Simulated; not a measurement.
Theory: DFT PBE, scalar-relativistic, plane waves, PAW. Cutoff 420 eV, Γ-centred meshes of about 0.25 Å⁻¹ or finer for metals and 0.3 Å⁻¹ for insulators (2π included), Gaussian smearing. No spin polarisation.

All energies are static (0 K, no zero-point motion).

Two relaxed structures of B3As5:

1.

```
CELL_PARAMETERS angstrom
3.45211 0.00000 0.00000
-1.72606 2.98962 0.00000
0.00000 0.00000 12.89686
ATOMIC_POSITIONS crystal
B 0.33333 0.66667 0.03958
B 0.66667 0.33333 0.25493
B 0.00000 0.00000 0.70981
As 0.00000 0.00000 0.98870
As 0.33333 0.66667 0.20340
As 0.66667 0.33333 0.41993
As 0.33333 0.66667 0.75362
As 0.00000 0.00000 0.53453
```

2.

```
CELL_PARAMETERS angstrom
3.45363 0.00000 0.00000
-1.72682 2.99093 0.00000
0.00000 0.00000 12.37943
ATOMIC_POSITIONS crystal
B 0.00000 0.00000 0.47900
B 0.33333 0.66667 0.03154
B 0.66667 0.33333 0.25539
As 0.66667 0.33333 0.42439
As 0.00000 0.00000 0.97517
As 0.33333 0.66667 0.20038
As 0.00000 0.00000 0.64860
As 0.33333 0.66667 0.76704
```

Task: Which would you expect to be lower, and how large is the difference?

Result: Cell 2 is lower, by 154 meV/atom. Cell 1 has space group P3m1 (No. 156), 16.6 Å³/atom and no gap on its mesh; cell 2 has space group P3m1 (No. 156), 16.0 Å³/atom and no gap. Counting As atoms around B (those within 1.25 times the shortest such distance or 1.15 times the sum of covalent radii; a plus sign parts nearer from farther groups; a slash parts the counts of unlike sites), cell 1 has B 3+1/4 and cell 2 has B 4. Cell 1 and cell 2 both hold As–As nets. Even the lower one lies +0.14 eV/atom against the reference forms of the elements (uncorrected), so neither is stable at this level. In cell 1, B on its first site has 4 As at 2.10–2.11 Å; B on its second site has 4 As at 2.10–2.13 Å; As on its first site has 3 B at 2.10 Å; 5 more sites not described. In cell 2, B on its first site has 4 As at 2.10–2.11 Å; B on its second site is surrounded by 4 As at 2.09–2.11 Å; As on its first site is surrounded by 4 B at 2.09–2.11 Å; 5 more sites not described. Both come from trial cells of a structure search.

No dispersion correction is applied, so the spacing and binding between layers, chains or molecules are poorly described (P3m1 at 16.6 Å³/atom, P3m1 at 16.0 Å³/atom), and this can change margins and order among such cells. With atoms moved at random, cell 2 came back. Cell 1 had no clear such test and can be a saddle point.

Both cells stack buckled B–As layers with one As–As net, and they have the same number of B–As and As–As links if the stretched fourth contact of one boron in cell 1 is counted. The preference for cell 2 therefore probably comes from where the net sits. In cell 1 it lies inside the slab, joining B–As blocks of opposite polarity, and both of its As sublayers are four-coordinate and electron-rich. The electron-poor As layers are at the outer faces. In cell 2 the net ends the slab, so half of its atoms can keep a lone pair and three bonds, as in elemental arsenic, while every boron stays tetrahedral. Less charge then has to move between layers. The total electron count would fill all bonds and lone pairs in either cell, so the missing gap suggests overlap between donor and acceptor layers rather than a simple surplus of electrons. The ranking doesn't make this composition a likely compound: arsenic-rich mixtures would be expected to give zinc-blende boron arsenide and leftover arsenic, a competition not evaluated here.

Wall times, where recorded: PBE cell relaxation (2 runs, 8 atoms), 2.4 to 2.6 min each on one thread; PBE phonon run, 6.9 min on 3 threads. They ran on Intel Xeon 6975P-C (Granite Rapids). Launch command of the longest: `dft run input.yaml --threads 3 --pin off --max-ram 7680MiB --backend cpu --events-out ev --progress --plain --runs-dir out`. The times give a sense of scale, and aren't a controlled comparison. The hosts were shared with other jobs. The program was a development build.
